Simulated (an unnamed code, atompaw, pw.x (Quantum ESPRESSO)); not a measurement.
## Equation-of-state test of one PAW (atompaw) potential (Al (Z = 13))

```
Element                 : Al
Generator               : atompaw 4.2.0.5
Type                    : PAW
Functional              : PBEsol
Relativity              : scalar-relativistic
Frozen core             : [Ne]
Valence charge          : 3
Reference configuration : 3s2 3p1
Partial waves           : 3s (bound): rc 2.05 bohr; 3s channel at 0.3 Ry: rc 2.65 bohr; 3p (bound): rc 2.65 bohr; 3p channel at 0.1 Ry: rc 2.65 bohr
Local potential         : troulliermartins scheme with l = 2 at 1 Ry, radius 2.20 bohr
Core correction         : smooth core density matched at 2.50 bohr
Augmentation charge     : besselshape compensation charge, radius 2.60 bohr; PAW radius 2.65 bohr; waves and projectors: custom polynom vanderbiltortho
```

Crystal test: bcc Al in pw.x 7.5, no spin, 14³ k-points, Fermi–Dirac smearing 0.01 Ry, cutoffs 40/400 Ry. The reference is all-electron LAPW (unnamed code) with the same functional, mesh and smearing; V0 and B0 come from Birch–Murnaghan fits to the pressures at five volumes. Errors are pseudo minus all-electron; Δ is the rms difference of the E(V) curves that follow from these fits, minima aligned, over ±6 % about the mean V0. Mesh and smearing are coarse, so the numbers serve the comparison and aren't converged zero-temperature values; the lattice is a test structure that the element need not adopt.

```tsv
V (Å³/atom)	P all-electron (GPa)	P pseudo (GPa)
15.746	4.37	4.81
16.161	2.13	2.54
16.575	0.16	0.55
16.989	-1.55	-1.20
17.404	-3.06	-2.73
```

All-electron: a0 = 3.215 Å (V0 = 16.61 Å³/atom), B0 = 72.6 GPa.

Pseudopotential: mean pressure error (GPa): +0.38; a0 (Å): 3.220; a0 error (%): +0.17; B0 error (%): -0.6; Δ (meV/atom): 1.4.

Problem. At the middle volume, how do free energy and pressure move when the wave cutoff is lowered (ecutrho held at 400 Ry)?

Solution.

```json
{"cutoff (Ry)": "18", "shift of F (meV/atom)": "+9.1", "shift of P (GPa)": "-0.04"}
{"cutoff (Ry)": "24", "shift of F (meV/atom)": "+1.7", "shift of P (GPa)": "-0.07"}
{"cutoff (Ry)": "32", "shift of F (meV/atom)": "+0.1", "shift of P (GPa)": "+0.00"}
```

Input at the middle volume:

```
&control
  calculation='scf', prefix='x', pseudo_dir='./', outdir='./tmp', tstress=.true., disk_io='none'
/
&system
  ibrav=0, nat=1, ntyp=1, ecutwfc=40, ecutrho=400, nbnd=8,
  occupations='smearing', smearing='fd', degauss=0.01
/
&electrons
  conv_thr=1e-09, mixing_beta=0.4, electron_maxstep=70
/
ATOMIC_SPECIES
Al 1.0 Al.UPF
CELL_PARAMETERS angstrom
  -1.60619344 1.60619344 1.60619344
  1.60619344 -1.60619344 1.60619344
  1.60619344 1.60619344 -1.60619344
ATOMIC_POSITIONS crystal
Al 0.0000 0.0000 0.0000
K_POINTS automatic
14 14 14 0 0 0
```

```bash
pw.x < Al.scf.in > Al.scf.out
```

Lines of the output:

```
Message from routine setup:
     using ibrav=0 with symmetry is DISCOURAGED, use correct ibrav instead
     lattice parameter (alat)  =       5.2572  a.u.
     unit-cell volume          =     111.8536 (a.u.)^3
     number of electrons       =         3.00
     number of Kohn-Sham states=            8
     kinetic-energy cutoff     =      40.0000  Ry
     charge density cutoff     =     400.0000  Ry
     scf convergence threshold =      1.0E-09
     Exchange-correlation= SLA PW PSX PSC
     number of k points=   104  Fermi-Dirac smearing, width (Ry)=  0.0100
     iteration #  1     ecut=    40.00 Ry     beta= 0.40
     total energy              =     -38.50868137 Ry
     estimated scf accuracy    <       0.00491814 Ry
     iteration #  2     ecut=    40.00 Ry     beta= 0.40
     total energy              =     -38.50837701 Ry
     estimated scf accuracy    <       0.00167837 Ry
     iteration #  3     ecut=    40.00 Ry     beta= 0.40
     total energy              =     -38.50843661 Ry
     estimated scf accuracy    <       0.00000132 Ry
     iteration #  4     ecut=    40.00 Ry     beta= 0.40
     total energy              =     -38.50845675 Ry
     estimated scf accuracy    <       0.00000049 Ry
     iteration #  5     ecut=    40.00 Ry     beta= 0.40
     total energy              =     -38.50845662 Ry
     estimated scf accuracy    <       0.00000003 Ry
     iteration #  6     ecut=    40.00 Ry     beta= 0.40
     total energy              =     -38.50845662 Ry
     estimated scf accuracy    <       0.00000002 Ry
     iteration #  7     ecut=    40.00 Ry     beta= 0.40
     the Fermi energy is     7.8334 ev
!    total energy              =     -38.50845663 Ry
     estimated scf accuracy    <          1.6E-10 Ry
     smearing contrib. (-TS)   =      -0.00173520 Ry
     The total energy is F=E-TS. E is the sum of the following terms:
     one-electron contribution =       3.16037544 Ry
     hartree contribution      =       0.00476584 Ry
     xc contribution           =      -1.62936767 Ry
     ewald contribution        =      -5.39542568 Ry
     one-center paw contrib.   =     -34.64706935 Ry
     convergence has been achieved in   7 iterations
          total   stress  (Ry/bohr**3)                   (kbar)     P=        5.45
     Message from routine punch:
     Nothing written, as per user request (disk_io='none')
```

The run at the middle volume (104 k-points, 7 iterations) took about 5 s on one core of a shared host (Intel(R) Xeon(R) 6975P-C, 192 threads, 378 GiB, load 122).
